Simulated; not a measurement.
# SnCl2 (3R-MoS2 type) from LDA to hybrids

All numbers come from an electronic-structure code. Values at 0 K without nuclear motion; no magnetic order is allowed, and the phase may be a hypothetical one.

The cell is SnCl2, 3R-MoS2 type; cell and atoms were relaxed with r2SCAN+rVV10. Space group R3m (No. 160), trigonal; conventional cell a = 4.008 Å, c = 18.732 Å, 28.95 Å³ an atom. Around Sn lie 6 Cl at 2.87 Å; around Cl lie 3 Sn at 2.87 Å.

```cif
data_structure
_symmetry_space_group_name_H-M 'R3m:H'
_symmetry_Int_Tables_number 160
_cell_length_a 4.0079
_cell_length_b 4.0079
_cell_length_c 18.7315
_cell_angle_alpha 90.000
_cell_angle_beta 90.000
_cell_angle_gamma 120.000
_cell_volume 260.57
loop_
_atom_site_label
_atom_site_type_symbol
_atom_site_symmetry_multiplicity
_atom_site_Wyckoff_symbol
_atom_site_fract_x
_atom_site_fract_y
_atom_site_fract_z
_atom_site_occupancy
Sn1 Sn 3 a 0.00000 0.00000 0.00008 1
Cl1 Cl 3 a 0.33333 0.66667 0.09078 1
Cl2 Cl 3 a 0.00000 0.00000 0.24247 1
```

Relaxed lattice by functional, symmetry kept:
```json
{"functional": "PBE-D3(BJ)", "k mesh": "8×8×8", "a (Å)": "4.040", "c (Å)": "18.855", "volume (Å³/atom)": "29.61"}
{"functional": "r2SCAN+rVV10", "k mesh": "6×6×6", "a (Å)": "4.008", "c (Å)": "18.732", "volume (Å³/atom)": "28.95"}
```

Gaps on the r2SCAN+rVV10 cell, each the least over its mesh and the special points:
```json
{"level": "LDA", "k mesh": "8×8×8", "gap (eV)": "2.35", "kind": "indirect", "edges": "Γ–S₀ (0.60) → L", "least direct gap (eV)": "2.70", "rough cost": "12 core-seconds"}
{"level": "PBE", "k mesh": "8×8×8", "gap (eV)": "2.48", "kind": "indirect", "edges": "Γ–S₀ (0.60) → L", "least direct gap (eV)": "2.78", "rough cost": "16 core-seconds"}
{"level": "PBE+SOC", "k mesh": "8×8×8", "gap (eV)": "2.44", "kind": "indirect", "edges": "Γ–S₀ (0.60) → L", "least direct gap (eV)": "2.64", "rough cost": "60 core-seconds"}
{"level": "r2SCAN", "k mesh": "8×8×8", "gap (eV)": "2.69", "kind": "indirect", "edges": "Γ–S₀ (0.60) → L", "least direct gap (eV)": "2.97", "rough cost": "28 core-seconds"}
{"level": "HSE06", "k mesh": "6×6×6", "gap (eV)": "3.23", "kind": "indirect", "edges": "Γ–S₀ (0.60) → L", "least direct gap (eV)": "3.54", "rough cost": "13 core-minutes"}
{"level": "HSE06+SOC", "k mesh": "4×4×4", "gap (eV)": "3.18", "kind": "indirect", "edges": "Γ–S₀ (0.60) → L", "least direct gap (eV)": "3.39", "rough cost": "11 core-minutes"}
{"level": "DDH-PBE0", "k mesh": "6×6×6", "gap (eV)": "3.77", "kind": "indirect", "edges": "Γ–S₀ (0.60) → L", "least direct gap (eV)": "4.09", "rough cost": "10 core-minutes"}
{"level": "PBE0", "k mesh": "6×6×6", "gap (eV)": "3.93", "kind": "indirect", "edges": "Γ–S₀ (0.60) → L", "least direct gap (eV)": "4.25", "rough cost": "13 core-minutes"}
{"level": "Hartree-Fock", "k mesh": "6×6×6", "gap (eV)": "8.67", "kind": "indirect", "edges": "Γ–S₀ (0.60) → L", "least direct gap (eV)": "9.01", "rough cost": "10 core-minutes"}
{"level": "G0W0@PBE (259 empty bands, 120 eV, 4×4×4)", "k mesh": "4×4×4", "gap (eV)": "3.62", "kind": "–", "edges": "Γ–S₀ (0.73) → L (mesh)", "least direct gap (eV)": "–", "rough cost": "5 core-minutes"}
```
PBE: smearing of 0.02 eV; the others have fixed occupations.
Wave cutoffs: 420 eV, 500 eV (r2SCAN).
Points off the special ones are mesh points or PBE's searched band edges, reused at the other levels.
The G0W0 gap is PBE's gap over the path plus the quasiparticle shift read on the mesh. No extrapolation in bands, cutoff or mesh was made for G0W0.
Costs come from shared machines and give only the order; PBE's includes the band path.

The HSE06 gap is indirect, 3.23 eV (Γ–S₀ (0.60 of the way from Γ) to L), below the direct gap of 3.54 eV at H₀–L (0.10 of the way from H₀). Spin-orbit coupling changes the PBE gap by -0.04 eV, to 2.44 eV.

Taking G0W0@PBE (259 empty bands, 120 eV, 4×4×4), 3.62 eV, as the yardstick (a computed one, not at the basis limit), DDH-PBE0 comes nearest, +0.15 eV off, at about 22 times r2SCAN's cost; G0W0 itself took about 12 times r2SCAN's cost. The others: PBE0 +0.31, HSE06 -0.39, r2SCAN -0.93, PBE -1.14, LDA -1.27, Hartree-Fock +5.05 eV. The yardstick's own error is a tenth of an eV or more. r2SCAN covers 28 % of the step from PBE to HSE06, while HSE06 needs about 28 times r2SCAN's cost (on a coarser mesh). Among these functionals the gap stays indirect.

r2SCAN (ground state on 6×6×6): ε∞: 4.67 along x and y, 3.65 along z. Born charges, averaged over directions: Sn +3.14, Cl -1.58 to -1.56 e. PBE (ground state on 6×6×6): ε∞: 4.83 along x and y, 3.78 along z. Born charges, averaged over directions: Sn +3.03, Cl -1.53 to -1.51 e.

Only the levels marked +SOC include spin-orbit coupling.

The meshes of the hybrids are coarse, so their gaps aren't converged to the digits shown.
